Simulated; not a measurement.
Computed with DFT PBE, scalar-relativistic, plane waves, PAW. Cutoff 420 eV, Γ-centred meshes of about 0.25 Å⁻¹ or finer for metals and 0.3 Å⁻¹ for insulators (2π included), Gaussian smearing. No spin polarisation.

These are static total energies at zero pressure.

Two relaxed structures of MgCd₄S₃:

A.

```cif
data_structure
_symmetry_space_group_name_H-M 'I4/mmm'
_symmetry_Int_Tables_number 139
_cell_length_a 3.8572
_cell_length_b 3.8572
_cell_length_c 23.1943
_cell_angle_alpha 90.000
_cell_angle_beta 90.000
_cell_angle_gamma 90.000
_cell_volume 345.08
loop_
_atom_site_label
_atom_site_type_symbol
_atom_site_symmetry_multiplicity
_atom_site_Wyckoff_symbol
_atom_site_fract_x
_atom_site_fract_y
_atom_site_fract_z
_atom_site_occupancy
Mg1 Mg 2 a 0.00000 0.00000 0.00000 1
Cd1 Cd 4 e 0.00000 0.00000 0.23186 1
Cd2 Cd 4 e 0.00000 0.00000 0.38300 1
S1 S 4 e 0.00000 0.00000 0.11592 1
S2 S 2 b 0.50000 0.50000 0.00000 1
```

B.

```cif
data_structure
_symmetry_space_group_name_H-M 'P-3m1'
_symmetry_Int_Tables_number 164
_cell_length_a 3.8450
_cell_length_b 3.8450
_cell_length_c 14.6915
_cell_angle_alpha 90.000
_cell_angle_beta 90.000
_cell_angle_gamma 120.000
_cell_volume 188.10
loop_
_atom_site_label
_atom_site_type_symbol
_atom_site_symmetry_multiplicity
_atom_site_Wyckoff_symbol
_atom_site_fract_x
_atom_site_fract_y
_atom_site_fract_z
_atom_site_occupancy
Mg1 Mg 1 a 0.00000 0.00000 0.00000 1
Cd1 Cd 2 d 0.66667 0.33333 0.39191 1
Cd2 Cd 2 d 0.66667 0.33333 0.20838 1
S1 S 1 b 0.00000 0.00000 0.50000 1
S2 S 2 d 0.33333 0.66667 0.09921 1
```

Question: Which would you expect to be lower, and how large is the difference?

Answer: B is lower, by 48 meV/atom. A has space group I4/mmm (No. 139), 21.6 Å³/atom and no gap on its mesh; B has space group P-3m1 (No. 164), 23.5 Å³/atom and a gap of 0.89 eV. Counting S atoms around Cd and Mg (those within 1.25 times the shortest such distance or 1.15 times the sum of covalent radii; a slash parts the counts of unlike sites), A has Mg 6, Cd 1/5 and B has Mg 6, Cd 3. The lower one is the more open, so pressure narrows the difference. In A, Mg has 6 S at 2.69–2.73 Å; Cd on its first site is surrounded by 1 S at 2.69 Å and 4 Cd at 2.85 Å; around S on a site of symmetry 4mm lie 1 Mg at 2.69 Å and 5 Cd at 2.69–2.73 Å; 2 more sites not described. In B, Mg is surrounded by 6 S at 2.66 Å; around Cd on its first site lie 1 Cd at 2.70 Å and 3 S at 2.73 Å; around S on a site of symmetry -3m lie 6 Cd at 2.73 Å; 2 more sites not described. Both come from trial cells of a structure search.

Kohn–Sham gaps at this level usually fall short of measured ones. With atoms moved at random, B came back. A had no clear such test and can be a saddle point.

Wall times, where recorded: PBE cell relaxation (2 runs, 8 atoms), 93 s to 7.3 min each on one thread; PBE phonon run, 31 min on 3 threads. They ran on Intel Xeon Platinum 8259CL (Skylake/Cascade Lake). Launch command of the longest: `dft run input.yaml --threads 3 --pin off --max-ram 7680MiB --backend cpu --events-out ev --progress --plain --runs-dir out`. The times give a sense of scale, and aren't a controlled comparison. The hosts were shared, and the program was a development build.
